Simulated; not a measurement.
## Polymorphs of Zr3W

Computed with an electronic-structure code, DFT PBE, scalar-relativistic, plane waves, PAW. Settings: cutoff 420 eV, Γ-centred meshes spaced at most about 0.3 Å⁻¹, and about 0.25 Å⁻¹ or finer for metals (2π included), Gaussian smearing. No spin polarisation.

Energies over the elements count from the elements' standard structures at the same level, with no fitted energy shifts.

Temperature and zero-point effects are left out. Only the structures computed here compete, so a lower one can exist. For metals, differences of a few meV/atom aren't resolved. Spin–orbit coupling, which can matter for W, is left out.

Invented guesses were relaxed alike, and ends that match in structure were merged. ΔE counts from the first row. Coordination counts all near atoms (those within 1.25 times the shortest distance at each site; a plus sign parts nearer from farther groups; a slash parts the counts of unlike sites). The ends were matched against large subsets of the Crystallography Open Database and the Materials Project, so a missing match doesn't prove that a structure is unreported.

```csv
#,reached from,type and space group,atoms,Å³/atom,coordination,ΔE (meV/atom),gap on mesh (eV),in databases
1,HoCd3 type (Cmcm),Cmcm (No. 63),8,20.8,"Zr 13/14, W 12",0,0.00,no match
2,Nb3Au type (Cmmm),Cmmm (No. 65),4,20.9,"Zr 12/10+4, W 8+6",3,0.00,no match
3,random cell,"BiF3 (D0_3), Fm-3m (No. 225)",4,20.5,"Zr 8+6, W 8+6",26,0.00,no match
4,Ag3Sb type (Pmm2),Pmm2 (No. 25),4,20.8,"Zr 10+2/14, W 10+2",39,0.00,no match
5,random cell,R-3m (No. 166),4,20.5,"Zr 8+6, W 8+6",47,0.00,no match
6,Nb3Ga type (Pm-3n),"A15, Pm-3n (No. 223)",8,20.7,"Zr 2+12, W 12",69,0.00,no match
```

The first two are tied within the noise. The first: Space group Cmcm (No. 63), orthorhombic, a = 7.297 Å, b = 9.758 Å, c = 4.681 Å. Zr on a site of symmetry m2m is surrounded by 10 Zr at 3.02–3.25 Å, 2 W at 3.39 Å and 2 W at 3.65 Å; Zr on a site of symmetry m is surrounded by 4 W at 2.85–3.12 Å and 9 Zr at 3.02–3.42 Å; W is surrounded by 8 Zr at 2.85–3.12 Å, 2 Zr at 3.39 Å, 2 W at 3.50 Å and 2 Zr at 3.65 Å. Its energy over the elements is +0.15 eV/atom. A positive value: parting into the elements would lower its energy. An observed structure of this formula, if there is one, may be missing.

```cif
data_structure
_symmetry_space_group_name_H-M 'Cmcm'
_symmetry_Int_Tables_number 63
_cell_length_a 7.2971
_cell_length_b 9.7583
_cell_length_c 4.6812
_cell_angle_alpha 90.000
_cell_angle_beta 90.000
_cell_angle_gamma 90.000
_cell_volume 333.34
loop_
_atom_site_label
_atom_site_type_symbol
_atom_site_symmetry_multiplicity
_atom_site_Wyckoff_symbol
_atom_site_fract_x
_atom_site_fract_y
_atom_site_fract_z
_atom_site_occupancy
Zr1 Zr 4 c 0.50000 0.88431 0.75000 1
Zr2 Zr 8 g 0.22322 0.12355 0.75000 1
W1 W 4 c 0.50000 0.36684 0.75000 1
```

The second: Space group Cmmm (No. 65), orthorhombic, a = 3.342 Å, b = 4.997 Å, c = 10.008 Å. Zr on a site of symmetry mm2 has 2 W at 2.79 Å, 4 Zr at 3.01 Å, 4 Zr at 3.23–3.34 Å, 2 W at 3.35 Å and 2 Zr at 3.73 Å; around Zr on a site of symmetry mmm lie 4 Zr at 3.01 Å, 6 Zr at 3.23–3.34 Å and 4 Zr at 3.73 Å; W is surrounded by 4 Zr at 2.79 Å, 4 W at 3.01 Å, 2 W at 3.34 Å and 4 Zr at 3.35 Å. Counting all near atoms, the first has Zr 13/14, W 12 and the second has Zr 12/10+4, W 8+6. Cells relaxed within their symmetry can be saddle points.

Space group Cmmm (No. 65). a = 3.342 Å, b = 4.997 Å, c = 10.008 Å, α = 90.00°, β = 90.00°, γ = 90.00°
```json
{"atom": "Zr", "site": "4l", "symmetry": "mm2", "x": "0.5000", "y": "0.0000", "z": "0.7767"}
{"atom": "Zr", "site": "2d", "symmetry": "mmm", "x": "0.0000", "y": "0.0000", "z": "0.5000"}
{"atom": "W", "site": "2a", "symmetry": "mmm", "x": "0.0000", "y": "0.0000", "z": "0.0000"}
```
